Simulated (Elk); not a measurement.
# K (fcc type) with the speed of light scaled

```
CELL_PARAMETERS angstrom
0.00000 3.18025 3.18025
3.18025 0.00000 3.18025
3.18025 3.18025 0.00000
ATOMIC_POSITIONS crystal
K 0.00000 0.00000 0.00000
```

This is a prototype cell at a chosen volume, and whether it is the ground state is a separate question.

Computed with Elk 11.2.3 (with local patches); functional LDA, with spin–orbit coupling. Settings: a Γ-centred 11×11×11 k mesh, Fermi–Dirac smearing of 0.082 eV, R·Kmax = 7.5, lmax = 8, sphere radii K 2.60 bohr, no spin polarisation. Methods: all-electron APW+lo with Dirac cores.

Elk's basis wasn't converged run by run.

The speed of light is multiplied by the factor in the first column at a fixed cell: 100 is the non-relativistic limit, and factors under 1 make relativity stronger than in nature. Core levels are depths below the Fermi level (valence top where gapped); d and s states are counted within 12 eV under the Fermi level. The bcc partner has the same volume and radius and a 11×11×11 mesh; energies are extrapolated to zero smearing.

```json
{"c/c0": "0.9", "N(EF), interpolated DOS (states/eV/atom)": "0.80", "K 2s (eV)": "349.5", "K 2p splitting (eV)": "3.57", "filled s in the sphere (e)": "0.07", "E(fcc) − E(bcc) (meV/atom)": "1.8", "sphere electrons − Z, K": "-1.239"}
{"c/c0": "1", "N(EF), interpolated DOS (states/eV/atom)": "0.80", "K 2s (eV)": "348.8", "K 2p splitting (eV)": "2.88", "filled s in the sphere (e)": "0.07", "E(fcc) − E(bcc) (meV/atom)": "1.8", "sphere electrons − Z, K": "-1.239"}
{"c/c0": "2", "N(EF), interpolated DOS (states/eV/atom)": "0.81", "K 2s (eV)": "346.6", "K 2p splitting (eV)": "0.72", "filled s in the sphere (e)": "0.07", "E(fcc) − E(bcc) (meV/atom)": "1.8", "sphere electrons − Z, K": "-1.241"}
{"c/c0": "100", "N(EF), interpolated DOS (states/eV/atom)": "0.81", "K 2s (eV)": "345.9", "K 2p splitting (eV)": "0.00", "filled s in the sphere (e)": "0.07", "E(fcc) − E(bcc) (meV/atom)": "1.8", "sphere electrons − Z, K": "-1.241"}
```

Q: How does the K 2p splitting scale with c?

A: From c/c0 = 0.9 to 2 it falls from 3.57 to 0.72 eV, a power of c^-2.01. First-order theory gives c^−2, which holds well here.

Timing: 7 timed runs behind this took 23 to 24 s of wall time each (median 23 s), on one thread of Arm Neoverse V2. Launch command: `OMP_NUM_THREADS=1 elk`. The hosts were shared with other jobs, which can slow a run.
